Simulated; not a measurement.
PAs (buckled honeycomb monolayer) at its r2SCAN geometry, run at 4 levels of theory. No magnetic order and no zero-point or thermal motion; the cell was built from a prototype and may be hypothetical.

The LDA input:
```yaml
crystal:
  lattice:
    - [3.4334971633, 0.0, 0.0]
    - [-1.7167485816, 2.9734957673, 0.0]
    - [0.0, 0.0, 26.2827734898]
  atoms:
    - { symbol: P, position: [0.3333333333, 0.6666666667, 0.3223085358] }
    - { symbol: As, position: [0.6666666667, 0.3333333333, 0.3717349125] }
  periodic: [true, true, false]
kpoints:
  mp_grid: { grid: [12, 12, 1] }
  band_path:
    path:
      - [0.0, 0.0, 0.0]
      - [0.5, 0.0, 0.0]
      - [0.3333333333, 0.3333333333, 0.0]
      - [0.0, 0.3333333333, 0.0]
      - [0.3, 0.0, 0.0]
    npoints: 1
hamiltonian:
  xc: lda
scf:
  occupations: { method: fixed }
  n_extra_bands: 4
output:
  forces: true
  stress: true
  eigenvalues: true
```

Main results, then, where recorded, the levels near the gap in eV from the Fermi energy (columns number the bands from 0), one row a point of the path (Γ, M, K, Γ–M (0.67), Γ–M (0.60)):
```
Crystal: 2 atoms, lattice volume = 268.334 Å³
Symmetry: 6 space group operations
Space group: P3m1 (ITA 156)
```
```
Basis set: ecut = 420 eV, 5259 PW (Γ)
k-points: 19 of 144 (time reversal used)
SCF 1 converged in 7 iterations: F = -5499.260458 eV  dr2 = 4.27e-8
Free energy (F): -5499.260458 eV
Fermi energy:    -6.093901 eV
--- Forces (eV/Å), atoms counted from 1 ---
  atom   1  P       0.00000      0.00000    -0.00144
  atom   2  As      0.00000      0.00000      0.00133
--- 2D stress c σ (N/m, compression-positive) ---
       -1.312462       0.000000       0.000000
        0.000000      -1.312462       0.000000
        0.000000       0.000000       0.000000
  P = ½ c Tr σ = -1.3125 N/m
```
```tsv
band_5	band_6	band_7	band_8	band_9	band_10	band_11	band_12
-13.798	-6.592	-0.350	0.000	0.000	2.709	3.813	3.813
-11.033	-8.889	-3.210	-2.025	-1.352	2.025	3.469	5.063
-10.070	-9.388	-4.818	-1.801	-1.707	2.173	5.113	5.226
-12.225	-7.329	-3.779	-1.667	-0.382	1.798	4.096	5.094
-12.508	-6.976	-3.767	-1.515	-0.206	1.818	4.374	5.071
```

The LDA gap is indirect, 1.80 eV (Γ to Γ–M (0.67 of the way from Γ)), below the direct gap of 2.02 eV at Γ–M (0.60 of the way from Γ).

PBE+SOC. Against the first input these blocks differ (the band path and keys that only write files left aside):
```yaml
hamiltonian:
  xc: pbe
scf:
  occupations: { method: fixed }
  n_extra_bands: 8
magnetization:
  noncollinear: true
  spin_orbit: true
```

```
Basis set: ecut = 420 eV, 5259 PW (Γ)
k-points: 19 of 144 (time reversal used)
SCF 1 converged in 9 iterations: F = -5611.835564 eV  dr2 = 1.44e-8
Free energy (F): -5611.835564 eV
Fermi energy:    -5.814449 eV
--- Forces (eV/Å), atoms counted from 1 ---
  atom   1  P       0.00000      0.00000    -0.35774
  atom   2  As      0.00000      0.00000      0.35774
--- 2D stress c σ (N/m, compression-positive) ---
        0.689105       0.000000       0.000000
        0.000000       0.689105       0.000000
        0.000000       0.000000       0.000000
  P = ½ c Tr σ = 0.6891 N/m
```
```tsv
band_10	band_11	band_12	band_13	band_14	band_15	band_16	band_17	band_18	band_19	band_20	band_21	band_22	band_23	band_24	band_25
-13.846	-13.846	-6.629	-6.629	-0.421	-0.421	-0.118	-0.118	0.000	0.000	2.784	2.784	3.710	3.710	3.857	3.857
-11.067	-11.067	-8.944	-8.944	-3.270	-3.270	-2.100	-2.100	-1.406	-1.406	2.045	2.045	3.471	3.471	5.040	5.040
-10.062	-10.058	-9.503	-9.476	-4.900	-4.830	-1.897	-1.855	-1.796	-1.765	2.162	2.219	5.069	5.158	5.250	5.251
-12.272	-12.264	-7.374	-7.371	-3.861	-3.805	-1.743	-1.738	-0.482	-0.432	1.807	1.850	4.090	4.131	5.070	5.072
-12.556	-12.549	-7.021	-7.014	-3.851	-3.790	-1.590	-1.586	-0.308	-0.259	1.830	1.872	4.364	4.411	5.048	5.051
```

PBE+SOC gives an indirect gap of 1.81 eV, from Γ to Γ–M (0.67 of the way from Γ); the least direct gap is 2.09 eV at Γ–M (0.60 of the way from Γ). With the atoms held, the mean in-plane stress is +0.69 N/m (compression positive).

**Question.** In the first input these blocks are replaced (the band path and keys that only write files left aside):
```yaml
hamiltonian:
  xc: r2scan
```
What comes out?

**Answer.**
```
Basis set: ecut = 500 eV, 6827 PW (Γ)
k-points: 19 of 144 (time reversal used)
SCF 1 converged in 8 iterations: F = -5623.593204 eV  dr2 = 2.29e-9
Free energy (F): -5623.593204 eV
Fermi energy:    -6.152603 eV
--- Forces (eV/Å), atoms counted from 1 ---
  atom   1  P       0.00000      0.00000      0.00013
  atom   2  As      0.00000      0.00000    -0.00012
--- 2D stress c σ (N/m, compression-positive) ---
       -0.000982       0.000000       0.000000
        0.000000      -0.000982       0.000000
        0.000000       0.000000       0.000000
  P = ½ c Tr σ = -0.0010 N/m
```
```tsv
band_5	band_6	band_7	band_8	band_9	band_10	band_11	band_12
-14.376	-6.762	-0.295	0.000	0.000	3.354	4.100	4.100
-11.448	-9.213	-3.287	-2.130	-1.349	2.443	3.862	5.442
-10.357	-9.825	-4.954	-1.855	-1.765	2.538	5.624	5.724
-12.715	-7.544	-3.890	-1.753	-0.378	2.205	4.585	5.470
-13.015	-7.165	-3.881	-1.592	-0.203	2.232	4.885	5.445
```
The r2SCAN gap is indirect, 2.21 eV (Γ to Γ–M (0.67 of the way from Γ)), below the direct gap of 2.43 eV at Γ–M (0.60 of the way from Γ). The mean stress is close to zero (0.00 N/m).

HSE06. Against the first input these blocks differ (the band path and keys that only write files left aside):
```yaml
kpoints:
  mp_grid: { grid: [6, 6, 1] }
hamiltonian:
  xc: hse06
```

```
Basis set: ecut = 420 eV, 5259 PW (Γ)
k-points: 7 of 36 (time reversal used)
SCF 1 stopped early in 4 iterations: F = -5611.680958 eV  dr2 = 3.59e-5
Exchange kernel: α = 0.2500, screened, ω = 0.2079 Å⁻¹, Wigner–Seitz truncation, v(0) = 1045.8231 eV·Å³, q-mesh 6×6×1
SCF 2 stopped early in 7 iterations: F = -5613.244159 eV  dr2 = 2.97e-7
hybrid outer 1: dexx = +6.312e-3 eV, tail = 5.17e-5 eV
SCF 3 converged in 5 iterations: F = -5613.244404 eV  dr2 = 9.13e-10
hybrid outer 2: dexx = +4.668e-7 eV, tail = 2.20e-8 eV, Δε = 2.14e-3 eV, ΔF = 4.00e-3 eV/Å
Free energy (F): -5613.244404 eV
Fermi energy:    -6.353026 eV
--- Forces (eV/Å), atoms counted from 1 ---
  atom   1  P       0.00000      0.00000      0.13023
  atom   2  As      0.00000      0.00000    -0.13035
--- 2D stress c σ (N/m, compression-positive) ---
       -0.247809       0.000000       0.000000
        0.000000      -0.247809       0.000000
        0.000000       0.000000       0.000000
  P = ½ c Tr σ = -0.2478 N/m
```
```tsv
band_5	band_6	band_7	band_8	band_9	band_10	band_11	band_12
-15.214	-7.293	-0.396	0.000	0.000	3.756	4.734	4.734
-12.119	-9.804	-3.543	-2.232	-1.478	2.821	4.285	6.106
-10.936	-10.464	-5.256	-1.985	-1.966	2.954	6.110	6.278
-13.465	-8.043	-4.172	-1.831	-0.459	2.584	5.001	6.149
-13.782	-7.654	-4.151	-1.661	-0.279	2.620	5.304	6.128
```

The HSE06 gap is indirect, 2.58 eV (Γ to Γ–M (0.67 of the way from Γ)), below the direct gap of 2.90 eV at Γ–M (0.60 of the way from Γ). The mean stress, -0.2 N/m, is small, and the program warns that its thresholds are loose for a hybrid's stress.

Small level splittings and stresses of the hybrids carry the error of their coarser meshes.

Totals of different functionals, or with and without spin-orbit coupling, can't be compared.

Only the levels marked +SOC include spin-orbit coupling.

The meshes of the hybrids are coarse, so their gaps aren't converged to the digits shown.
